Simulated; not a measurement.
Relaxed free-standing sheet of BiSb (a trial structure of the honeycomb type):

```
Sb Bi
1.0
     4.18065    0.00000    0.00000
    -2.09032    3.62055    0.00000
     0.00000    0.00000   28.00000
Sb Bi
1 1
Direct
  0.33333 0.66667 0.53033
  0.66667 0.33333 0.46967
```

Computed with an electronic-structure code, DFT PBE+D3(BJ), scalar-relativistic, plane waves, PAW. Settings: cutoff 420 eV, Γ-centred mesh 9×9×1 on the computed 2-atom cell, Gaussian smearing of 0.02 eV; no spin polarisation. No periodic images along c.

- Band gap on the sampled k points: 0.98 eV
- Least direct gap: 1.02 eV
- Ionisation potential from the Kohn-Sham band edge: 4.64 eV (top face), 4.07 eV (bottom face)
- Electron affinity from the Kohn-Sham band edge: 3.65 eV (top face), 3.09 eV (bottom face)
- Bader charges (e): Sb1 -0.07, Bi2 0.07

Path Γ–M–K–Γ, 16 steps a segment, one row in 4; levels in eV from the Fermi level, bands counted among those of the PAW valence electrons:

```csv
k (1/Å),point,band 13,band 14,band 15,band 16,band 17,band 18
0.000,Γ,-1.40,-0.51,-0.51,0.51,2.16,2.16
0.217,,-1.82,-1.34,-0.85,1.14,2.08,2.45
0.434,,-3.14,-1.44,-1.37,0.54,2.58,2.77
0.651,,-3.69,-1.89,-1.87,0.61,2.09,2.82
0.868,M,-3.72,-2.25,-2.05,0.95,1.65,2.80
0.993,,-3.71,-2.31,-2.24,1.35,1.59,2.60
1.118,,-3.74,-2.70,-2.25,1.29,2.14,2.42
1.243,,-3.89,-2.77,-2.32,0.92,2.49,2.68
1.369,K,-3.99,-2.63,-2.48,0.76,2.69,2.70
1.619,,-3.54,-3.16,-1.85,1.25,1.90,2.99
1.870,,-3.16,-2.38,-1.32,1.32,1.99,2.88
2.120,,-2.02,-1.33,-1.04,1.41,1.79,2.62
2.371,Γ,-1.40,-0.51,-0.51,0.51,2.16,2.16
```

Spin-orbit coupling is left out, which matters for the bands of heavy elements.

Cost: the PBE+D3(BJ) single point behind this (2 atoms in its input) took 2 min on one thread (processor not recorded). The program was a development build.
